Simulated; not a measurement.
Elements on the sites of an ideal hcp lattice, at a guessed lattice constant:

```yaml
crystal:
  lattice:
    - [3.91256, -2.25892, -4.17339]
    - [3.91256, -2.25892, 4.17339]
    - [-1.30419, -6.77675, 0.00000]
  atoms:
    - { symbol: Co, position: [0.85833, 0.60833, 0.40000] }
    - { symbol: Ni, position: [0.14167, 0.39167, 0.60000] }
    - { symbol: Ni, position: [0.04167, 0.29167, 0.00000] }
    - { symbol: Ni, position: [0.84167, 0.09167, 0.80000] }
    - { symbol: Ni, position: [0.74167, 0.99167, 0.20000] }
    - { symbol: Ni, position: [0.54167, 0.79167, 0.00000] }
    - { symbol: Ni, position: [0.34167, 0.59167, 0.80000] }
    - { symbol: Ni, position: [0.55833, 0.30833, 0.60000] }
    - { symbol: Ni, position: [0.35833, 0.10833, 0.40000] }
    - { symbol: Ni, position: [0.15833, 0.90833, 0.20000] }
    - { symbol: Ni, position: [0.65833, 0.40833, 0.20000] }
    - { symbol: Rh, position: [0.94167, 0.19167, 0.40000] }
    - { symbol: Rh, position: [0.64167, 0.89167, 0.60000] }
    - { symbol: Rh, position: [0.44167, 0.69167, 0.40000] }
    - { symbol: Rh, position: [0.24167, 0.49167, 0.20000] }
    - { symbol: Rh, position: [0.05833, 0.80833, 0.60000] }
    - { symbol: Rh, position: [0.95833, 0.70833, 0.00000] }
    - { symbol: Rh, position: [0.75833, 0.50833, 0.80000] }
    - { symbol: Rh, position: [0.45833, 0.20833, 0.00000] }
    - { symbol: Rh, position: [0.25833, 0.00833, 0.80000] }
```

Cell and atoms were relaxed without symmetry on coarser meshes and computed once more. These are results of an electronic-structure code, DFT PBE, scalar-relativistic, plane waves, PAW, not measurements.

Cutoff 420 eV; k points 5×5×5 on the computed 20-atom cell (Γ-centred); Gaussian smearing, width 0.10 eV; collinear spin from starting moments 2.12 0.98 0.91 0.81 0.98 0.85 0.92 0.88 0.88 0.86 0.86 0.78 0.56 0.72 0.63 0.55 0.71 0.74 0.69 0.63 μB.

The relaxation ran on 2×2×2 (shifted) k points with a smearing of 0.1 eV, from sites shaken by 0.02 Å.

**Question.** What does the relaxation give?

**Answer.** A volume of 12.56 Å³/atom and no gap on the mesh. It lies 0.05 eV/atom above the elements' standard states (static lattices, no corrections for gases). The atoms leave their sites by 0.03 Å (root mean square) and 0.05 Å at most, and the cell stretches by up to 0.7 % at fixed volume. One magnetic start was tried.

```xyz
20
Lattice="3.9307 -2.2762 -4.2337 3.9310 -2.2611 4.2259 -1.3067 -6.7997 -0.0123" Properties=species:S:1:pos:R:3 pbc="T T T"
Co    5.2473   -6.0499   -1.0629
Ni    1.3002   -5.2887    1.0463
Ni    1.2663   -0.7407    1.0733
Ni    2.6132   -7.5654   -3.1747
Ni    6.5663   -5.2874    1.0435
Ni    5.2196   -3.0133    1.0552
Ni    2.5726   -7.5266    1.0390
Ni    2.6437   -6.0311   -1.0404
Ni    1.3607   -3.7851   -1.0525
Ni    3.9330   -3.7728    3.1935
Ni    3.9285   -3.7905   -1.0738
Rh    3.9411   -5.2854   -3.1416
Rh    5.2414   -7.5586    1.0668
Rh    3.9579   -5.2627    1.0242
Rh    2.6378   -3.0196    1.0721
Rh    2.6417   -6.0132    3.1497
Rh    6.5294   -3.7953   -1.0318
Rh    3.8987   -8.2895   -1.0830
Rh    2.6029   -1.5186   -1.0832
Rh    0.0056   -6.0579   -1.0382
```

The final mesh leaves forces up to 0.15 eV/Å and stresses up to 0.5 GPa: the relaxation ran on a coarser mesh, so the cell's shape, its bonds and its energy belong partly to that mesh.

Cost: 2 runs of about 78 core-minutes in all (earlier runs that led there not counted), on Arm Neoverse V2 (shared hosts).